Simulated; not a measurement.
# Is this CaBr2 structure a true minimum?

The cell was found from a structure generator's guess, not taken from experiment.

Level of theory: DFT PBE, scalar-relativistic, plane waves, PAW. Cutoff 420 eV; k points 6×6×6 on the computed 3-atom cell (Γ-centred); Gaussian smearing, width 0.02 eV; no spin polarisation.

The cell below (3 atoms, space group Imm2 (No. 44)) is relaxed within its symmetry.

```yaml
crystal:
  lattice:
    - [-2.15980, 3.67721, 3.16570]
    - [2.15980, -3.67721, 3.16570]
    - [2.15980, 3.67721, -3.16570]
  atoms:
    - { symbol: Ca, position: [0.34992, 0.84992, 0.50000] }
    - { symbol: Br, position: [0.98160, 0.23177, 0.74982] }
    - { symbol: Br, position: [0.48195, 0.23177, 0.25018] }
```

For the test a repeat of it with 6 atoms (edges 4.32, 5.31, 9.70 Å) was strained at random (σ = 1.5 % a component), the atoms were moved at random (σ = 0.10 Å), and all was relaxed again on a coarse 4×4×2 mesh (in the run’s order of axes) with 0.10 eV smearing, with no symmetry imposed.

Q: What happens?

A: It returns, within 1 meV/atom of the unmoved cell on that mesh and with the same symmetry when read at 0.1 Å (P1 at 0.01 Å, so small strains and shifts remain). No instability shows in this cell; modes of other wave vectors, which need another repeat, aren't tested.

Wall-clock times, where recorded: PBE single point (6 atoms), 5 s; PBE cell relaxation (2 runs, 3 to 6 atoms), 39 to 42 s each. They ran on one thread of Arm Neoverse V2. Launch command: `dft run input.yaml --threads 1 --pin off --max-ram 2560MiB --backend cpu --events-out ev --progress --plain --runs-dir out`. Each time covers all that its run computed. The hosts were shared with other jobs. The program was a development build.
